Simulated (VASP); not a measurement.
## BN (Qingsongite) under strain

Aim: follow the gap and pressure of BN (Qingsongite) through compression, expansion and shear. All runs use PBE. Left out of this account: 1 further run (self-consistent run: a reference on another mesh). The start is a cell from a database of measured crystal structures.

Main program and level: VASP 6.6.1; PBE; plane waves and PAW (B, N).

Most raw output is cut from this account.

### 1. The structure

Symmetry: F-43m, No. 216, cubic system. Conventional cell: a = 3.615 Å, b = 3.615 Å, c = 3.615 Å, α = 90.00°, β = 90.00°, γ = 90.00°. Nearest to B lie 4 N at 1.57 Å. N has 4 B at 1.57 Å nearest. Farther neighbours and most contacts between anions are not listed.

As a file:

```cif
data_structure
_symmetry_space_group_name_H-M 'P 1'
_symmetry_Int_Tables_number 1
_cell_length_a 2.5562
_cell_length_b 2.5562
_cell_length_c 2.5562
_cell_angle_alpha 60.000
_cell_angle_beta 60.000
_cell_angle_gamma 60.000
_cell_volume 11.81
loop_
_atom_site_label
_atom_site_type_symbol
_atom_site_fract_x
_atom_site_fract_y
_atom_site_fract_z
_atom_site_occupancy
B1 B 0.00000 0.00000 0.00000 1
N2 N 0.25000 0.25000 0.25000 1
```

### 2. Bands, cell as listed

Levels along the symmetry lines show where the bands peak and cross; KPOINTS_OPT computes them in the converged potential. PBE, the usual starting point, adds the gradient of the density.

INCAR reads:

```
SYSTEM = BN
PREC = Accurate
ENCUT = 520
EDIFF = 1E-06
NELM = 100
ISMEAR = -1
SIGMA = 0.05
LREAL = .FALSE.
ALGO = Normal
GGA = PE
NBANDS = 16
LORBIT = 11
LWAVE = .FALSE.
LCHARG = .FALSE.
KPAR = 2
```

POSCAR reads:

```
BN
1.0
    0.0000000000      1.8075000000      1.8075000000
    1.8075000000      0.0000000000      1.8075000000
    1.8075000000      1.8075000000      0.0000000000
B N
1 1
Direct
    0.0000000000      0.0000000000      0.0000000000
    0.2500000000      0.2500000000      0.2500000000
```

KPOINTS reads:

```
Automatic mesh
0
Gamma
11 11 11
0 0 0
```

KPOINTS_OPT reads:

```
Line mode
16
Line-mode
Reciprocal
  0.00000000   0.00000000   0.00000000 GAMMA
  0.50000000   0.00000000   0.50000000 X

  0.50000000   0.00000000   0.50000000 X
  0.50000000   0.25000000   0.75000000 W

  0.50000000   0.25000000   0.75000000 W
  0.37500000   0.37500000   0.75000000 K

  0.37500000   0.37500000   0.75000000 K
  0.00000000   0.00000000   0.00000000 GAMMA

  0.00000000   0.00000000   0.00000000 GAMMA
  0.50000000   0.50000000   0.50000000 L

  0.50000000   0.50000000   0.50000000 L
  0.62500000   0.25000000   0.62500000 U

  0.62500000   0.25000000   0.62500000 U
  0.50000000   0.25000000   0.75000000 W

  0.50000000   0.25000000   0.75000000 W
  0.50000000   0.50000000   0.50000000 L

  0.50000000   0.50000000   0.50000000 L
  0.37500000   0.37500000   0.75000000 K

  0.62500000   0.25000000   0.62500000 U
  0.50000000   0.00000000   0.50000000 X
```

PAW data sets: B and N (PBE family, release 64).

On the command line:

```bash
mpirun -np 2 vasp_std
```

Elapsed: 15 s, on 2 MPI ranks of AMD EPYC 7R43, shared host; peak memory 0.21 GiB.

At this level the cell is under a pressure of 3.3 GPa, so at these settings it is away from equilibrium.

Numbers from this step:

| Property | Result |
| --- | --- |
| SCF cycles | 12 |
| electrons | 8 |
| bands | 16 |
| irreducible k-points | 56 |
| symmetry operations | 24 |
| free energy (TOTEN) | -17.45 eV |
| Fermi energy | 8.534 eV |
| pressure | 3.296 GPa |
| metallic | no |
| least gap on mesh and path | 4.459 eV |
| least direct gap on mesh and path | 8.820 eV |
| valence top at k | 0, 0, 0 |
| conduction bottom at k | 0.5, 0, 0.5 |
| least direct gap at k | 0, 0, 0 |

The electronic bands at the labelled points (eV, zero at the valence-band top; v1 is the highest filled band, c1 the lowest empty one):

| point | v3 | v2 | v1 | c1 | c2 | c3 | c4 |
| --- | --- | --- | --- | --- | --- | --- | --- |
| Γ | 0.00 | 0.00 | 0.00 | 8.82 | 8.82 | 8.82 | 10.35 |
| 0.53 of the way | -4.39 | -3.24 | -3.24 | 6.58 | 11.31 | 13.87 | 13.87 |
| X | -8.92 | -4.90 | -4.90 | 4.46 | 9.23 | 17.92 | 17.92 |
| 0.53 of the way | -8.44 | -5.85 | -5.80 | 6.76 | 11.11 | 16.02 | 17.33 |
| W | -7.59 | -6.96 | -6.51 | 9.60 | 13.31 | 14.51 | 14.66 |
| 0.53 of the way | -7.97 | -7.46 | -4.98 | 8.04 | 13.06 | 14.69 | 16.49 |
| K | -8.13 | -7.66 | -4.08 | 6.91 | 12.87 | 15.82 | 16.68 |
| 0.47 of the way | -6.16 | -4.27 | -1.30 | 10.56 | 10.97 | 11.49 | 13.72 |
| Γ | 0.00 | 0.00 | 0.00 | 8.82 | 8.82 | 8.82 | 10.35 |
| 0.47 of the way | -4.98 | -1.03 | -1.03 | 9.59 | 10.24 | 10.24 | 13.33 |
| L | -10.69 | -1.94 | -1.94 | 10.15 | 10.71 | 10.71 | 15.26 |
| 0.53 of the way | -9.84 | -4.72 | -2.95 | 8.72 | 12.95 | 13.00 | 15.57 |
| U | -8.13 | -7.66 | -4.08 | 6.91 | 12.87 | 15.82 | 16.68 |
| 0.53 of the way | -7.93 | -7.40 | -5.21 | 8.32 | 13.12 | 14.50 | 16.31 |
| W | -7.59 | -6.96 | -6.51 | 9.60 | 13.31 | 14.51 | 14.66 |
| 0.53 of the way | -9.82 | -4.56 | -3.26 | 9.64 | 11.07 | 14.05 | 15.73 |
| L | -10.69 | -1.94 | -1.94 | 10.15 | 10.71 | 10.71 | 15.26 |
| 0.47 of the way | -10.04 | -4.19 | -2.76 | 9.04 | 12.43 | 12.53 | 15.62 |
| K | -8.13 | -7.66 | -4.08 | 6.91 | 12.87 | 15.82 | 16.68 |
| jump to U | -8.13 | -7.66 | -4.08 | 6.91 | 12.87 | 15.82 | 16.68 |
| 0.47 of the way | -8.67 | -6.09 | -4.66 | 5.51 | 10.31 | 17.25 | 17.50 |
| X | -8.92 | -4.90 | -4.90 | 4.46 | 9.23 | 17.92 | 17.92 |

Of the projections kept (B, N), the largest for each band there; the rest of the weight can lie on other orbitals:

| point | v3 | v2 | v1 | c1 | c2 | c3 | c4 |
| --- | --- | --- | --- | --- | --- | --- | --- |
| Γ | N 0.86 | N 0.86 | N 0.86 | B 0.92 | B 0.92 | B 0.92 | N 0.74 |
| X | N 0.54 | N 0.62 | N 0.62 | B 0.57 | B 0.90 | B 0.55 | B 0.55 |
| W | B 0.51 | N 0.65 | N 0.53 | N 0.87 | B 0.74 | B 1.00 | B 0.50 |
| K | N 0.51 | N 0.57 | N 0.64 | B 0.56 | B 0.57 | B 0.60 | B 0.62 |
| Γ | N 0.86 | N 0.86 | N 0.86 | B 0.92 | B 0.92 | B 0.92 | N 0.74 |
| L | B 0.50 | N 0.71 | N 0.71 | B 0.60 | B 0.78 | B 0.78 | N 0.80 |

The gap is 4.46 eV, indirect, from Γ to X.

### 3. Bands, volume times 1.04

The cell is expanded evenly, with fractional positions held.

INCAR is that of step 2.

POSCAR reads:

```
BN
1.0
    0.0000000000      1.8312856224      1.8312856224
    1.8312856224      0.0000000000      1.8312856224
    1.8312856224      1.8312856224      0.0000000000
B N
1 1
Direct
    0.0000000000      0.0000000000      0.0000000000
    0.2500000000      0.2500000000      0.2500000000
```

KPOINTS is that of step 2.

KPOINTS_OPT is that of step 2.

On the command line:

```bash
mpirun -np 2 vasp_std
```

It took 14 s on 2 MPI ranks; peak memory 0.2 GiB.

Numbers from this step:

```
free energy (TOTEN)               : -17.44 eV
Fermi energy                      : 8.001 eV
pressure                          : -10.79 GPa
least gap on mesh and path        : 4.417 eV
least direct gap on mesh and path : 8.633 eV
```

The electronic bands at the labelled points (eV, zero at the valence-band top; v1 is the highest filled band, c1 the lowest empty one):

| point | v3 | v2 | v1 | c1 | c2 | c3 | c4 |
| --- | --- | --- | --- | --- | --- | --- | --- |
| Γ | 0.00 | 0.00 | 0.00 | 8.63 | 8.63 | 8.63 | 9.72 |
| 0.47 of the way | -3.54 | -2.66 | -2.66 | 6.84 | 11.33 | 12.64 | 12.64 |
| X | -8.66 | -4.71 | -4.71 | 4.42 | 9.01 | 17.32 | 17.32 |
| 0.47 of the way | -8.31 | -5.46 | -5.41 | 6.18 | 10.43 | 15.90 | 16.93 |
| W | -7.42 | -6.67 | -6.24 | 9.43 | 12.84 | 14.05 | 14.26 |
| 0.47 of the way | -7.73 | -7.10 | -5.00 | 8.16 | 12.74 | 14.01 | 15.81 |
| K | -7.92 | -7.35 | -3.92 | 6.79 | 12.50 | 15.34 | 16.09 |
| 0.47 of the way | -6.00 | -4.12 | -1.25 | 10.25 | 10.70 | 11.13 | 13.20 |
| Γ | 0.00 | 0.00 | 0.00 | 8.63 | 8.63 | 8.63 | 9.72 |
| 0.53 of the way | -5.81 | -1.18 | -1.18 | 9.28 | 10.19 | 10.19 | 13.29 |
| L | -10.34 | -1.87 | -1.87 | 9.64 | 10.49 | 10.49 | 14.85 |
| 0.53 of the way | -9.51 | -4.57 | -2.84 | 8.54 | 12.45 | 12.67 | 15.07 |
| U | -7.92 | -7.35 | -3.92 | 6.79 | 12.50 | 15.34 | 16.09 |
| 0.47 of the way | -7.77 | -7.16 | -4.78 | 7.89 | 12.69 | 14.20 | 15.97 |
| W | -7.42 | -6.67 | -6.24 | 9.43 | 12.84 | 14.05 | 14.26 |
| 0.53 of the way | -9.49 | -4.42 | -3.13 | 9.48 | 10.69 | 13.57 | 15.22 |
| L | -10.34 | -1.87 | -1.87 | 9.64 | 10.49 | 10.49 | 14.85 |
| 0.53 of the way | -9.51 | -4.57 | -2.84 | 8.54 | 12.45 | 12.67 | 15.07 |
| K | -7.92 | -7.35 | -3.92 | 6.79 | 12.50 | 15.34 | 16.09 |
| jump to U | -7.92 | -7.35 | -3.92 | 6.79 | 12.50 | 15.34 | 16.09 |
| 0.47 of the way | -8.43 | -5.85 | -4.48 | 5.44 | 10.05 | 16.69 | 16.90 |
| X | -8.66 | -4.71 | -4.71 | 4.42 | 9.01 | 17.32 | 17.32 |

Of the projections kept (B, N), the largest for each band there; the rest of the weight can lie on other orbitals:

| point | v3 | v2 | v1 | c1 | c2 | c3 | c4 |
| --- | --- | --- | --- | --- | --- | --- | --- |
| Γ | N 0.86 | N 0.86 | N 0.86 | B 0.92 | B 0.92 | B 0.92 | N 0.73 |
| X | N 0.53 | N 0.62 | N 0.62 | B 0.59 | B 0.88 | B 0.55 | B 0.55 |
| W | B 0.51 | N 0.65 | N 0.54 | N 0.86 | B 0.75 | N 0.51 | B 1.00 |
| K | N 0.51 | N 0.58 | N 0.64 | B 0.57 | B 0.56 | B 0.60 | B 0.62 |
| Γ | N 0.86 | N 0.86 | N 0.86 | B 0.92 | B 0.92 | B 0.92 | N 0.73 |
| L | B 0.50 | N 0.72 | N 0.72 | B 0.61 | B 0.78 | B 0.78 | N 0.80 |

The gap is 4.42 eV, indirect, from Γ to X. That is -0.04 eV from the cell as listed. The pressure is -10.79 GPa.

### 4. Bands, volume times 1.08

INCAR is that of step 3.

POSCAR reads:

```
BN
1.0
    0.0000000000      1.8544689142      1.8544689142
    1.8544689142      0.0000000000      1.8544689142
    1.8544689142      1.8544689142      0.0000000000
B N
1 1
Direct
    0.0000000000      0.0000000000      0.0000000000
    0.2500000000      0.2500000000      0.2500000000
```

KPOINTS is that of step 3.

KPOINTS_OPT is that of step 3.

On the command line:

```bash
mpirun -np 2 vasp_std
```

Elapsed: 15 s, on 2 MPI ranks; peak memory 0.2 GiB; 28 s of CPU time.

Numbers from this step:

```
free energy (TOTEN)               : -17.39 eV
Fermi energy                      : 7.502 eV
pressure                          : -22.49 GPa
least gap on mesh and path        : 4.374 eV
least direct gap on mesh and path : 8.454 eV
```

The electronic bands at the labelled points (eV, zero at the valence-band top; v1 is the highest filled band, c1 the lowest empty one):

| point | v3 | v2 | v1 | c1 | c2 | c3 | c4 |
| --- | --- | --- | --- | --- | --- | --- | --- |
| Γ | 0.00 | 0.00 | 0.00 | 8.45 | 8.45 | 8.45 | 9.13 |
| 0.53 of the way | -4.27 | -2.99 | -2.99 | 6.30 | 10.62 | 13.09 | 13.09 |
| X | -8.43 | -4.54 | -4.54 | 4.37 | 8.79 | 16.77 | 16.77 |
| 0.47 of the way | -8.09 | -5.25 | -5.21 | 6.08 | 10.16 | 15.39 | 16.39 |
| W | -7.26 | -6.41 | -5.99 | 9.27 | 12.40 | 13.49 | 14.03 |
| 0.47 of the way | -7.54 | -6.82 | -4.81 | 8.01 | 12.38 | 13.55 | 15.34 |
| K | -7.73 | -7.06 | -3.77 | 6.67 | 12.14 | 14.89 | 15.54 |
| 0.47 of the way | -5.85 | -3.97 | -1.20 | 9.94 | 10.45 | 10.80 | 12.72 |
| Γ | 0.00 | 0.00 | 0.00 | 8.45 | 8.45 | 8.45 | 9.13 |
| 0.47 of the way | -4.72 | -0.95 | -0.95 | 8.81 | 9.77 | 9.77 | 12.33 |
| L | -10.01 | -1.80 | -1.80 | 9.16 | 10.28 | 10.28 | 14.47 |
| 0.47 of the way | -9.39 | -3.94 | -2.55 | 8.65 | 11.49 | 11.93 | 14.65 |
| U | -7.73 | -7.06 | -3.77 | 6.67 | 12.14 | 14.89 | 15.54 |
| 0.47 of the way | -7.58 | -6.87 | -4.60 | 7.75 | 12.32 | 13.74 | 15.49 |
| W | -7.26 | -6.41 | -5.99 | 9.27 | 12.40 | 13.49 | 14.03 |
| 0.47 of the way | -8.95 | -4.79 | -3.36 | 9.24 | 10.54 | 13.60 | 14.87 |
| L | -10.01 | -1.80 | -1.80 | 9.16 | 10.28 | 10.28 | 14.47 |
| 0.53 of the way | -9.21 | -4.44 | -2.73 | 8.36 | 11.98 | 12.35 | 14.59 |
| K | -7.73 | -7.06 | -3.77 | 6.67 | 12.14 | 14.89 | 15.54 |
| jump to U | -7.73 | -7.06 | -3.77 | 6.67 | 12.14 | 14.89 | 15.54 |
| 0.53 of the way | -8.26 | -5.41 | -4.36 | 5.17 | 9.56 | 16.30 | 16.44 |
| X | -8.43 | -4.54 | -4.54 | 4.37 | 8.79 | 16.77 | 16.77 |

Of the projections kept (B, N), the largest for each band there; the rest of the weight can lie on other orbitals:

| point | v3 | v2 | v1 | c1 | c2 | c3 | c4 |
| --- | --- | --- | --- | --- | --- | --- | --- |
| Γ | N 0.86 | N 0.86 | N 0.86 | B 0.92 | B 0.92 | B 0.92 | N 0.71 |
| X | N 0.53 | N 0.63 | N 0.63 | B 0.60 | B 0.87 | B 0.55 | B 0.55 |
| W | B 0.51 | N 0.66 | N 0.55 | N 0.86 | B 0.75 | N 0.52 | B 0.99 |
| K | B 0.50 | N 0.59 | N 0.65 | B 0.58 | B 0.54 | B 0.60 | B 0.63 |
| Γ | N 0.86 | N 0.86 | N 0.86 | B 0.92 | B 0.92 | B 0.92 | N 0.71 |
| L | B 0.50 | N 0.72 | N 0.72 | B 0.62 | B 0.78 | B 0.78 | N 0.79 |

The gap is 4.37 eV, indirect, from Γ to X. That is -0.09 eV from the cell as listed. The pressure is -22.49 GPa.

### 5. Bands, sheared, principal strains -1.0, +0.0, +1.0 %

The cell is sheared at fixed volume, which lowers its symmetry.

INCAR is that of step 4.

POSCAR reads:

```
BN
1.0
    0.0087340000      1.8145620000      1.8246490000
    1.8113090000      0.0043820000      1.8290010000
    1.7956710000      1.8032760000      0.0200200000
B N
1 1
Direct
    0.0000000000      0.0000000000      0.0000000000
    0.2500000000      0.2500000000      0.2500000000
```

KPOINTS is that of step 4.

KPOINTS_OPT reads:

```
Line mode
16
Line-mode
Reciprocal
  0.50000000   0.50000000   0.50000000 X
  0.00000000   0.00000000   0.00000000 GAMMA

  0.00000000   0.00000000   0.00000000 GAMMA
 -0.50000000   0.00000000   0.00000000 Y

  0.00000000   0.50000000   0.50000000 L
  0.00000000   0.00000000   0.00000000 GAMMA

  0.00000000   0.00000000   0.00000000 GAMMA
  0.00000000  -0.50000000   0.00000000 Z

  0.50000000   0.00000000   0.50000000 N
  0.00000000   0.00000000   0.00000000 GAMMA

  0.00000000   0.00000000   0.00000000 GAMMA
 -0.50000000  -0.50000000   0.00000000 M

  0.00000000   0.00000000   0.50000000 R
  0.00000000   0.00000000   0.00000000 GAMMA
```

On the command line:

```bash
mpirun -np 2 vasp_std
```

It took 68 s on 2 MPI ranks; peak memory 0.47 GiB; 2.2 min of CPU time.

The path and its labels are those of the sheared lattice, so a letter need not mean the same point as in the unstrained cell.

Numbers from this step:

```yaml
irreducible_k_points: 666
symmetry_operations: 1
free_energy_toten: -17.44 eV
fermi_energy: 8.323 eV
pressure: 3.397 GPa
least_gap_on_mesh_and_path: 4.321 eV
least_direct_gap_on_mesh_and_path: 8.565 eV
conduction_bottom_at_k: 0, 0.5, 0.5
```

The electronic bands at the labelled points (eV, zero at the valence-band top; v1 is the highest filled band, c1 the lowest empty one):

| point | v3 | v2 | v1 | c1 | c2 | c3 | c4 |
| --- | --- | --- | --- | --- | --- | --- | --- |
| X | -10.77 | -1.99 | -1.85 | 10.23 | 10.66 | 10.80 | 15.18 |
| 0.53 of the way | -5.11 | -1.08 | -0.99 | 9.64 | 10.11 | 10.36 | 13.16 |
| Γ | -0.11 | -0.05 | 0.00 | 8.57 | 8.70 | 8.96 | 10.38 |
| 0.53 of the way | -6.02 | -1.33 | -1.23 | 9.59 | 10.22 | 10.57 | 13.77 |
| Y | -10.74 | -2.07 | -1.93 | 10.01 | 10.52 | 10.85 | 15.21 |
| jump to L | -8.90 | -5.10 | -4.94 | 4.32 | 9.08 | 17.81 | 17.91 |
| 0.53 of the way | -3.58 | -2.93 | -2.81 | 6.90 | 11.64 | 12.88 | 13.06 |
| Γ | -0.11 | -0.05 | 0.00 | 8.57 | 8.70 | 8.96 | 10.38 |
| 0.47 of the way | -5.07 | -1.11 | -1.01 | 9.52 | 10.06 | 10.42 | 13.23 |
| Z | -10.76 | -2.02 | -1.90 | 10.07 | 10.51 | 10.96 | 15.20 |
| jump to N | -8.96 | -5.09 | -4.84 | 4.39 | 9.18 | 17.78 | 17.94 |
| 0.53 of the way | -3.63 | -2.93 | -2.73 | 6.94 | 11.69 | 12.81 | 13.11 |
| Γ | -0.11 | -0.05 | 0.00 | 8.57 | 8.70 | 8.96 | 10.38 |
| 0.53 of the way | -4.51 | -3.27 | -3.21 | 6.58 | 11.29 | 13.75 | 13.88 |
| M | -9.04 | -4.92 | -4.85 | 4.49 | 9.30 | 17.80 | 17.86 |
| jump to R | -10.71 | -2.16 | -2.03 | 9.80 | 10.52 | 10.65 | 15.24 |
| 0.47 of the way | -5.92 | -1.40 | -1.30 | 9.41 | 10.27 | 10.39 | 13.91 |
| Γ | -0.11 | -0.05 | 0.00 | 8.57 | 8.70 | 8.96 | 10.38 |

Of the projections kept (B, N), the largest for each band there; the rest of the weight can lie on other orbitals:

| point | v3 | v2 | v1 | c1 | c2 | c3 | c4 |
| --- | --- | --- | --- | --- | --- | --- | --- |
| X | B 0.50 | N 0.71 | N 0.72 | B 0.61 | B 0.78 | B 0.78 | N 0.80 |
| Γ | N 0.86 | N 0.86 | N 0.85 | B 0.92 | B 0.92 | B 0.90 | N 0.71 |
| Y | B 0.50 | N 0.71 | N 0.72 | B 0.62 | B 0.78 | B 0.77 | N 0.80 |
| L | N 0.54 | N 0.61 | N 0.61 | B 0.58 | B 0.90 | B 0.54 | B 0.55 |
| Γ | N 0.86 | N 0.86 | N 0.85 | B 0.92 | B 0.92 | B 0.90 | N 0.71 |
| Z | B 0.50 | N 0.71 | N 0.71 | B 0.62 | B 0.79 | B 0.76 | N 0.80 |

The gap is 4.32 eV, indirect, from Γ to L. That is -0.14 eV from the cell as listed. The pressure is 3.40 GPa, and the symmetry operations fall from 24 to 1.

### 6. Bands, volume times 0.96

The cell is compressed evenly, with fractional positions held.

INCAR is that of step 5.

POSCAR reads:

```
BN
1.0
    0.0000000000      1.7830713297      1.7830713297
    1.7830713297      0.0000000000      1.7830713297
    1.7830713297      1.7830713297      0.0000000000
B N
1 1
Direct
    0.0000000000      0.0000000000      0.0000000000
    0.2500000000      0.2500000000      0.2500000000
```

KPOINTS is that of step 5.

KPOINTS_OPT reads:

```
Line mode
16
Line-mode
Reciprocal
  0.00000000   0.00000000   0.00000000 GAMMA
  0.50000000   0.00000000   0.50000000 X

  0.50000000   0.00000000   0.50000000 X
  0.50000000   0.25000000   0.75000000 W

  0.50000000   0.25000000   0.75000000 W
  0.37500000   0.37500000   0.75000000 K

  0.37500000   0.37500000   0.75000000 K
  0.00000000   0.00000000   0.00000000 GAMMA

  0.00000000   0.00000000   0.00000000 GAMMA
  0.50000000   0.50000000   0.50000000 L

  0.50000000   0.50000000   0.50000000 L
  0.62500000   0.25000000   0.62500000 U

  0.62500000   0.25000000   0.62500000 U
  0.50000000   0.25000000   0.75000000 W

  0.50000000   0.25000000   0.75000000 W
  0.50000000   0.50000000   0.50000000 L

  0.50000000   0.50000000   0.50000000 L
  0.37500000   0.37500000   0.75000000 K

  0.62500000   0.25000000   0.62500000 U
  0.50000000   0.00000000   0.50000000 X
```

On the command line:

```bash
mpirun -np 2 vasp_std
```

Wall time 14 s (2 MPI ranks); peak memory 0.2 GiB.

This step gave:

```
irreducible k-points              : 56
symmetry operations               : 24
free energy (TOTEN)               : -17.42 eV
Fermi energy                      : 8.839 eV
pressure                          : 20.25 GPa
least gap on mesh and path        : 4.501 eV
least direct gap on mesh and path : 9.015 eV
conduction bottom at k            : 0.5, 0, 0.5
```

The electronic bands at the labelled points (eV, zero at the valence-band top; v1 is the highest filled band, c1 the lowest empty one):

| point | v3 | v2 | v1 | c1 | c2 | c3 | c4 |
| --- | --- | --- | --- | --- | --- | --- | --- |
| Γ | 0.00 | 0.00 | 0.00 | 9.02 | 9.02 | 9.02 | 11.02 |
| 0.53 of the way | -4.46 | -3.38 | -3.38 | 6.73 | 11.64 | 14.30 | 14.30 |
| X | -9.19 | -5.11 | -5.11 | 4.50 | 9.46 | 18.55 | 18.55 |
| 0.47 of the way | -8.81 | -5.93 | -5.84 | 6.39 | 10.98 | 17.03 | 18.13 |
| W | -7.76 | -7.28 | -6.80 | 9.77 | 13.81 | 14.76 | 15.30 |
| 0.47 of the way | -8.14 | -7.73 | -5.42 | 8.48 | 13.49 | 15.02 | 16.87 |
| K | -8.35 | -8.00 | -4.25 | 7.03 | 13.26 | 16.33 | 17.32 |
| 0.47 of the way | -6.34 | -4.43 | -1.35 | 10.87 | 11.25 | 11.88 | 14.29 |
| Γ | 0.00 | 0.00 | 0.00 | 9.02 | 9.02 | 9.02 | 11.02 |
| 0.47 of the way | -5.13 | -1.07 | -1.07 | 10.00 | 10.49 | 10.49 | 13.89 |
| L | -11.07 | -2.02 | -2.02 | 10.69 | 10.93 | 10.93 | 15.68 |
| 0.47 of the way | -10.40 | -4.33 | -2.88 | 9.23 | 12.86 | 12.96 | 16.15 |
| U | -8.35 | -8.00 | -4.25 | 7.03 | 13.26 | 16.33 | 17.32 |
| 0.53 of the way | -8.14 | -7.73 | -5.42 | 8.48 | 13.49 | 15.02 | 16.87 |
| W | -7.76 | -7.28 | -6.80 | 9.77 | 13.81 | 14.76 | 15.30 |
| 0.53 of the way | -10.18 | -4.70 | -3.41 | 9.80 | 11.47 | 14.58 | 16.27 |
| L | -11.07 | -2.02 | -2.02 | 10.69 | 10.93 | 10.93 | 15.68 |
| 0.53 of the way | -10.19 | -4.88 | -3.08 | 8.90 | 13.34 | 13.48 | 16.11 |
| K | -8.35 | -8.00 | -4.25 | 7.03 | 13.26 | 16.33 | 17.32 |
| jump to U | -8.35 | -8.00 | -4.25 | 7.03 | 13.26 | 16.33 | 17.32 |
| 0.47 of the way | -8.94 | -6.34 | -4.86 | 5.59 | 10.58 | 17.84 | 18.14 |
| X | -9.19 | -5.11 | -5.11 | 4.50 | 9.46 | 18.55 | 18.55 |

Of the projections kept (B, N), the largest for each band there; the rest of the weight can lie on other orbitals:

| point | v3 | v2 | v1 | c1 | c2 | c3 | c4 |
| --- | --- | --- | --- | --- | --- | --- | --- |
| Γ | N 0.85 | N 0.85 | N 0.85 | B 0.93 | B 0.93 | B 0.93 | N 0.76 |
| X | N 0.54 | N 0.61 | N 0.61 | B 0.56 | B 0.92 | B 0.55 | B 0.55 |
| W | B 0.51 | N 0.65 | N 0.53 | N 0.88 | B 0.74 | B 1.00 | B 0.50 |
| K | N 0.52 | N 0.56 | N 0.63 | B 0.55 | B 0.59 | B 0.59 | B 0.62 |
| Γ | N 0.85 | N 0.85 | N 0.85 | B 0.93 | B 0.93 | B 0.93 | N 0.76 |
| L | B 0.50 | N 0.71 | N 0.71 | B 0.60 | B 0.79 | B 0.79 | N 0.80 |

The gap is 4.50 eV, indirect, from Γ to X. That is +0.04 eV from the cell as listed. The pressure is 20.25 GPa.

(Continued in part 2 of 2.)

[Lines on the potential files, build, host, timing and source positions are cut from VASP's logs without a mark.]

[Logs are printed without paths, hosts, clocks, repeated set-up lines and the standing remarks that a program may print on its own settings, such as how far it seeks lower states.]

[Hosts, paths, dates, database ids (printed as entryN), source tags and the programs' standing remarks are cut or masked in the printed files.]

[A measured line is paired with the nearest computed mode of its activity, which favours agreement.]

[In band tables of VASP the shares of atoms and orbitals are scaled to a sum of 1 inside the atoms' spheres.]
